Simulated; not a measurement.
# Pressure against volume in AlAs

The cell was found from a structure generator's guess, not taken from experiment.

Theory: DFT PBE, scalar-relativistic, plane waves, PAW. The final run on the 8-atom cell used 420 eV, a Γ-centred 12×12×2 mesh, 0.02 eV smearing and no spin polarisation.

```
Al As
1.0
     4.04568    0.00000    0.00000
    -2.02284    3.50366    0.00000
     0.00000    0.00000   13.25619
Al As
4 4
Direct
  0.00000 0.00000 0.09365
  0.00000 0.00000 0.59365
  0.33333 0.66667 0.34373
  0.66667 0.33333 0.84373
  0.00000 0.00000 0.40663
  0.00000 0.00000 0.90663
  0.33333 0.66667 0.15599
  0.66667 0.33333 0.65599
```

The cell was set to several volumes, with shape and atoms relaxed at each where symmetry leaves them free. Pressure is positive in compression, and energies count from the lowest row.

```tsv
row	V (Å³/atom)	P (GPa)	ΔE (meV/atom)	gap on mesh (eV)
1	20.669	11.27	88.7	1.59
2	21.374	7.75	47.1	1.61
3	22.079	?	?	?
4	22.783	2.19	4.7	1.65
5	23.488	0.00	0.0	1.66
6	24.192	-1.86	4.2	1.56
7	24.897	-3.44	15.9	1.34
8	25.837	-5.19	41.4	1.08
```

**Question.** Find B = −V·ΔP/ΔV from rows 4 and 6 and from rows 1 and 2, and from the two its slope B′ and its value B0 at zero pressure.

**Answer.** Rows 4 and 6 give −(22.783 + 24.192)/2 × (-1.86 − (2.19))/(24.192 − 22.783) = 67.5 GPa at a mean pressure of 0.16 GPa. Rows 1 and 2 give −(20.669 + 21.374)/2 × (7.75 − (11.27))/(21.374 − 20.669) = 105.0 GPa at a mean pressure of 9.51 GPa. So B′ = (105.0 − 67.5)/(9.51 − (0.16)) = 4.01 and B0 = 67.5 − 4.01 × (0.16) = 66.9 GPa. A third-order Birch–Murnaghan fit to all the energies gives B0 = 67.0 GPa and B′ = 4.3.

**Question.** Estimate the pressure and energy of row 3.

**Answer.** From row 5, V0 = 23.488 × (1 + (0.00)/66.9) = 23.488 Å³/atom. Murnaghan's form P = (B0/B′)·[(V0/V)^B′ − 1] gives (66.9/4.01) × [(23.488/22.079)^4.01 − 1] = 4.70 GPa; the computed pressure is 4.75 GPa, so the estimate is off by -0.05 GPa. The work of compression from row 4, with the mean of the two pressures, gives ΔE = 4.7 + (4.70 + 2.19)/2 × (22.783 − 22.079)/160.2 × 1000 = 19.8 meV/atom (1 eV/Å³ = 160.2 GPa); the computed value is 19.8 meV/atom.

**Question.** Fit the gap against pressure through the other rows and estimate it at the computed pressure of row 3.

**Answer.** Over the 7 rows the mean pressure is 1.5314 GPa and the mean gap is 1.499 eV. The sums of products of deviations are S_xx = 217.7 and S_xy = 4.829, so the slope is 4.829/217.7 = 0.02218 (r = 0.63, rms misfit 0.15 eV). At 4.75 GPa the line gives 1.499 + (0.02218) × (4.75 − 1.5314) = 1.57 eV. The computed value is 1.64 eV, so the line is off by -0.07 eV, no more than the largest miss among the fitted rows (0.27 eV). The rows follow a line poorly: the gap bends, or the lowest transition changes along the series.

Kohn–Sham gaps at this level usually fall short of measured ones. All volumes keep the k mesh of the relaxed cell. A structure relaxed within its symmetry needn't be a true minimum.

Wall times with 8 atoms in the input, where recorded: PBE fixed-volume relaxation (7 runs), 15 to 26 s each; PBE cell relaxation, 16 s. They ran on 4 threads of Arm Neoverse V1. Launch command: `dft run input.yaml --threads 4 --pin off --max-ram 8192MiB --backend cpu --events-out ev --progress --plain --runs-dir out`. This isn't a like-for-like benchmark. The hosts were shared, so the times are rough. The program was a development build.
